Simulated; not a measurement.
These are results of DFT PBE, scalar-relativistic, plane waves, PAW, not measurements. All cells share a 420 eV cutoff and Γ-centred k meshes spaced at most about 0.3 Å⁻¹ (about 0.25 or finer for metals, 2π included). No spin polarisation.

All energies are static (0 K, no zero-point motion).

Two relaxed structures of Si4Mo:

A.

Space group Fmmm (No. 69). a = 4.752 Å, b = 7.964 Å, c = 8.583 Å, α = 90.00°, β = 90.00°, γ = 90.00°
```
atom  site  symmetry       x       y       z
  Si    8d     .2/m.  0.2500  0.0000  0.2500
  Si    8h       m2m  0.5000  0.6696  0.0000
  Mo    4b       mmm  0.5000  0.0000  0.0000
```

B.

Space group I4/mmm (No. 139). a = 3.331 Å, b = 3.331 Å, c = 12.654 Å, α = 90.00°, β = 90.00°, γ = 90.00°
```json
{"atom": "Si", "site": "4e", "symmetry": "4mm", "x": "0.0000", "y": "0.0000", "z": "0.4017"}
{"atom": "Si", "site": "4e", "symmetry": "4mm", "x": "0.5000", "y": "0.5000", "z": "0.2901"}
{"atom": "Mo", "site": "2a", "symmetry": "4/mmm", "x": "0.0000", "y": "0.0000", "z": "0.0000"}
```

Question: Which form is favoured at zero pressure, and by what margin per atom?

Answer: B is lower, by 163 meV/atom. A has space group Fmmm (No. 69), 16.2 Å³/atom and no gap on its mesh; B has space group I4/mmm (No. 139), 14.0 Å³/atom and no gap. A holds Si–Si chains (shortest 2.38 Å); B holds Si–Si bonds in all directions (shortest 2.43 Å). The denser one is the lower, and pressure would at first widen the difference. Even the lower one lies +0.06 eV/atom against the reference forms of the elements (uncorrected), so neither is stable at this level. In A, Si on a site of symmetry 2/m is surrounded by 2 Si at 2.38 Å, 2 Mo at 2.45 Å and 4 Si at 2.80 Å; Si on a site of symmetry m2m is surrounded by 3 Mo at 2.63–2.73 Å and 7 Si at 2.70–2.80 Å; Mo is surrounded by 4 Si at 2.45 Å and 6 Si at 2.63–2.73 Å. In B, around Si on its first site lie 2 Si at 2.43–2.49 Å, 4 Mo at 2.66 Å and 4 Si at 2.75 Å; around Si on its second site lie 5 Si at 2.43–2.56 Å, 1 Mo at 2.66 Å and 4 Si at 2.75 Å; around Mo lie 10 Si at 2.66 Å and 4 Mo at 3.33 Å. Both come from invented guesses.

Cells relaxed within their symmetry can be saddle points.
